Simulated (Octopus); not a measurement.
# TaS (Pm-3m) in Octopus: reference runs

Aim: a first look at TaS with PBE, on the cell as given.

Everything below comes from runs of Octopus 16.4. Logs are shortened: lines on timing, memory, paths and dates and some standing lists are left out, and cuts for length are marked.

### Step 1. The crystal as given

The structure is cubic, space group Pm-3m (No. 221). Conventional cell: a = 3.087 Å, b = 3.087 Å, c = 3.087 Å, α = 90.00°, β = 90.00°, γ = 90.00°. Around Ta (site symmetry m-3m) lie 8 S at 2.67 Å. Around S (site symmetry m-3m) lie 8 Ta at 2.67 Å.

The cell was built by a generator and needn't be a form met in nature.

### Step 2. Single point, PBE

File inp:

```
CalculationMode = gs
UnitsOutput = eV_Angstrom
PeriodicDimensions = 3
ExperimentalFeatures = yes
PseudopotentialSet = pseudodojo_pbe
%LatticeParameters
 1*angstrom | 1*angstrom | 1*angstrom
%
%LatticeVectors
 3.08729 | 0 | 0
 0 | 3.08729 | 0
 0 | 0 | 3.08729
%
%ReducedCoordinates
 "Ta" | 0 | 0 | 0
 "S" | 0.5 | 0.5 | 0.5
%
%Spacing
 0.14033136*angstrom | 0.14033136*angstrom | 0.14033136*angstrom
%
DerivativesOrder = 8
%KPointsGrid
 9 | 9 | 9
%
KPointsUseSymmetries = yes
XCFunctional = gga_x_pbe + gga_c_pbe
SmearingFunction = fermi_dirac
Smearing = 0.05*eV
ExtraStates = 8
Eigensolver = chebyshev_filter
ConvRelDens = 3e-7
MaximumIter = 120
```

Potentials or basis: pseudodojo_pbe (PseudoDojo 0.5, PBE).

Command:

```bash
> OMP_NUM_THREADS=1 octopus > out.log
```

out.log:

```text
Running octopus

[... 13 lines left out ...]

Input: [AllElectronType = no]
Input: [PseudopotentialSet = pseudodojo_pbe]
Reading Coordinates from ReducedCoordinates block

****************************** Species *******************************
  Species 'Ta'
    type             : pseudopotential
    file             : 'Ta.upf'
    file format      : UPF2
    valence charge   : 13.0
    atomic number    :  73
    form on file     : kleinman-bylander
    lmax             : 3
    llocal           : -1
    projectors per l : 2
    total projectors : 8
    application form : kleinman-bylander
    orbitals         : 10
    bound orbitals   : 10

  Species 'S'
    type             : pseudopotential
    file             : 'S.upf'
    file format      : UPF2
    valence charge   : 6.0
    atomic number    :  16
    form on file     : kleinman-bylander
    lmax             : 2
    llocal           : -1
    projectors per l : 2
    total projectors : 6
    application form : kleinman-bylander
    orbitals         :  4
    bound orbitals   :  4

**********************************************************************

***************************** Symmetries *****************************
Space group No.  221
International: Pm-3m
Schoenflies: Oh^1
Info: The system has    48 symmorphic symmetries that can be used.
  Index                Rotation matrix                      Fractional translations
    1 :     1   0   0     0   1   0     0   0   1      0.000000    0.000000    0.000000
    2 :    -1   0   0     0  -1   0     0   0  -1      0.000000    0.000000    0.000000
    3 :     0   1   0    -1   0   0     0   0   1      0.000000    0.000000    0.000000
    4 :     0  -1   0     1   0   0     0   0  -1      0.000000    0.000000    0.000000
    5 :    -1   0   0     0  -1   0     0   0   1      0.000000    0.000000    0.000000
    6 :     1   0   0     0   1   0     0   0  -1      0.000000    0.000000    0.000000
[... 40 lines left out ...]
   47 :     1   0   0     0   0   1     0  -1   0      0.000000    0.000000    0.000000
   48 :    -1   0   0     0   0  -1     0   1   0      0.000000    0.000000    0.000000
Info: The system also has     0 nonsymmorphic symmetries (not used for electrons).
**********************************************************************

Input: [CurvMethod = curv_affine]
Input: [DerivativesStencil = stencil_star]

****************************** Lattice *******************************
  Lattice Vectors [A]
    3.087290    0.000000    0.000000
    0.000000    3.087290    0.000000
    0.000000    0.000000    3.087290
  Cell volume =            29.4261 [A^3]
  Reciprocal-Lattice Vectors [A^-1]
    2.035178    0.000000    0.000000
    0.000000    2.035178    0.000000
    0.000000    0.000000    2.035178
  Cell angles [degree]
    alpha =   90.000
    beta  =   90.000
    gamma =   90.000
**********************************************************************

Checking if the generated full k-point grid is symmetric

    35 k-points generated from parameters :
 ---------------------------------------------------
    n =    9    9    9

    s1  =  0.50  0.50  0.50

   index |      weight  |             coordinates              |
       1 |     0.001372 |    0.000000    0.000000    0.000000  |
       2 |     0.008230 |    0.111111    0.000000    0.000000  |
       3 |     0.016461 |    0.111111    0.111111    0.000000  |
       4 |     0.010974 |    0.111111    0.111111    0.111111  |
       5 |     0.008230 |    0.222222    0.000000    0.000000  |
       6 |     0.032922 |    0.222222    0.111111    0.000000  |
[... 27 lines left out ...]
      34 |     0.032922 |    0.444444    0.444444    0.333333  |
      35 |     0.010974 |    0.444444    0.444444    0.444444  |

Input: [SmearingFunction = fermi_dirac]
Input: [SymmetrizeDensity = yes]

******************************* States *******************************
Total electronic charge  =       19.000
Number of states         =       18
[... 95 lines left out ...]
**   Required: 18. Available: 14. 4 orbitals will be randomized.

Info: Unnormalized total charge =     19.001813
Info: Renormalized total charge =     19.000000

** Warning:
**   Symmetrization discrepancy ratio (scalar) =  6.76547E-05

Info: Setting up Hamiltonian.
Info: Performing initial LCAO calculation with     14 orbitals.
Info: Getting Hamiltonian matrix elements.

Eigenvalues [eV]
 #st  Spin   Eigenvalue      Occupation
#k =       1, k = (  0.000000,  0.000000,  0.000000)
   1   --   -55.859957       2.000000
   2   --   -22.312911       2.000000
   3   --   -22.312911       2.000000
   4   --   -22.312911       2.000000
   5   --    -5.206935       2.000000
   6   --     8.791824       2.000000
   7   --     8.791824       2.000000
   8   --     9.225928       2.000000
   9   --     9.225928       2.000000
  10   --     9.225928       2.000000
  11   --    14.876443       2.000000
  12   --    14.876443       2.000000
  13   --    14.876443       2.000000
  14   --    14.926652       2.000000
#k =       2, k = (  0.111111,  0.000000,  0.000000)
   1   --   -55.842249       2.000000
   2   --   -22.299407       2.000000
   3   --   -22.299407       2.000000
   4   --   -22.228933       2.000000
   5   --    -5.010210       2.000000
   6   --     8.195444       2.000000
   7   --     8.998491       2.000000
   8   --     9.232345       2.000000
   9   --     9.232345       2.000000
  10   --     9.971638       2.000000
  11   --    15.090218       2.000000
  12   --    15.460523       2.000000
  13   --    15.460523       2.000000
  14   --    15.703680       2.000000
[... 33 further k-points ...]
Fermi energy =    17.128193 eV
Generating random wavefunctions for states       15 and above
Orthogonalizing wavefunctions.
Info: Ground-state restart information will be written to 'restart/gs'.
Info: SCF using complex wavefunctions.
Info: Starting SCF iteration.

** Warning:
**   Symmetrization discrepancy ratio (scalar) =  5.24385E-02

*********************** SCF CYCLE ITER #    1 ************************
 etot  = -2.06196448E+03 abs_ev   =  4.57E+01 rel_ev   =  2.47E-01
 ediff =        7.58E+01 abs_dens =  7.89E-01 rel_dens =  4.15E-02
Matrix vector products: 875
Converged eigenvectors: 0

#  State  KPoint  Eigenvalue [eV]  Occupation    Error
      1       1      -55.862216    2.000000   ( 5.7E-07)
      1       2      -55.859809    2.000000   ( 1.5E-06)
      1       3      -55.857408    2.000000   ( 1.0E-05)
      1       4      -55.855014    2.000000   ( 1.4E-06)
      1       5      -55.853708    2.000000   ( 8.3E-06)
      1       6      -55.851324    2.000000   ( 8.4E-06)
      1       7      -55.848948    2.000000   ( 8.9E-06)
      1       9      -55.846760    2.000000   ( 1.2E-05)
[... 23 lines left out ...]
     17       1       28.901261    0.000000   ( 1.5E-01)
     18      35       29.029820    0.000000   ( 1.3E-01)
     18       3       29.094751    0.000000   ( 1.9E-01)
     18       1       29.724337    0.000000   ( 1.7E-01)
     18       8       29.743118    0.000000   ( 2.0E-01)
     18      32       30.078043    0.000000   ( 2.0E-01)
     18      33       30.228736    0.000000   ( 1.3E-01)
     18      34       31.344257    0.000000   ( 1.5E-01)

Density of states:

--------------------------%-------------------------------------------
--------------------------%-------------------------------------------
--------------------------%-------------------------------------------
--------------------------%-------------------------------------------
--------------------------%-------------------------------------------
%-------------------------%%--------------------------%%--%-----------
%-------------------------%%----------------------%---%%%%%--%%-------
%-------------------------%%--------------%----%%-%-%-%%%%%%-%%-------
%-------------------------%%-------------%%----%%%%%%%%%%%%%-%%%%-%---
%-------------------------%%-------------%%----%%%%%%%%%%%%%%%%%%%%%--
                                                      ^

Fermi energy =    12.327860 eV

**********************************************************************

*********************** SCF CYCLE ITER #    2 ************************
 etot  = -2.06676907E+03 abs_ev   =  3.05E+00 rel_ev   =  1.62E-02
 ediff =        1.77E-01 abs_dens =  9.03E-02 rel_dens =  4.75E-03
Matrix vector products: 875
Converged eigenvectors: 0
[... 151 lines left out ...]
*********************** SCF CYCLE ITER #   15 ************************
 etot  = -2.07174780E+03 abs_ev   =  1.94E-05 rel_ev   =  1.01E-07
 ediff =        1.32E-06 abs_dens =  5.88E-07 rel_dens =  3.09E-08
Matrix vector products: 875
Converged eigenvectors: 201

#  State  KPoint  Eigenvalue [eV]  Occupation    Error
      1       1      -56.664958    2.000000   ( 1.3E-08)
      1       2      -56.662657    2.000000   ( 1.3E-08)
      1       3      -56.660362    2.000000   ( 7.4E-09)
      1       4      -56.658074    2.000000   ( 1.0E-08)
      1       5      -56.656826    2.000000   ( 1.4E-08)
      1       6      -56.654548    2.000000   ( 1.5E-08)
      1       7      -56.652275    2.000000   ( 1.4E-08)
      1       9      -56.650188    2.000000   ( 1.5E-08)
[... 23 lines left out ...]
     18      27       26.521734    0.000000   ( 1.5E-02)
     18      30       27.118998    0.000000   ( 1.1E-02)
     18       2       27.230801    0.000000   ( 1.5E-02)
     18      33       27.251024    0.000000   ( 2.2E-02)
     18      31       27.440069    0.000000   ( 1.6E-02)
     17       1       27.828355    0.000000   ( 1.5E-02)
     18       1       28.005870    0.000000   ( 2.5E-02)
     18      35       28.273448    0.000000   ( 1.1E-02)

Density of states:

---------------------------%------------------------------------------
---------------------------%------------------------------------------
---------------------------%------------------------------------------
---------------------------%------------------------------------------
---------------------------%------------------------------------------
---------------------------%------------------------------------------
---------------------------%--------------------------------%---------
%--------------------------%--------------------------%-%%%%%--%%-----
%--------------------------%----------------%----%%-%%%-%%%%%-%%%%----
%--------------------------%---------------%%----%%%%%%%%%%%%%%%%%%%%-
                                                        ^

Fermi energy =    12.035568 eV

**********************************************************************

Info: SCF converged in   15 iterations

** Warning:
**   Some of the states are not fully converged!

Info: Number of matrix-vector products:      13125
Info: Finished writing information to 'restart/gs'.

Octopus emitted 19 warnings.
```

Run time: 1.9 min. Hardware: 1 thread of Arm Neoverse V2, shared host; peak memory 0.43 GiB.

Results:

- Free energy: -2071.7700 eV
- Band gap on the k mesh: none (metal or under the smearing width)

Levels at points of the mesh, in eV from the Fermi level:
| k point | band 7 | band 8 | band 9 | band 10 | band 11 | band 12 | band 13 | band 14 |
| --- | --- | --- | --- | --- | --- | --- | --- | --- |
| (0.00, 0.00, 0.00) | -3.93 | -3.09 | -3.09 | -3.09 | 1.71 | 1.97 | 1.97 | 1.97 |
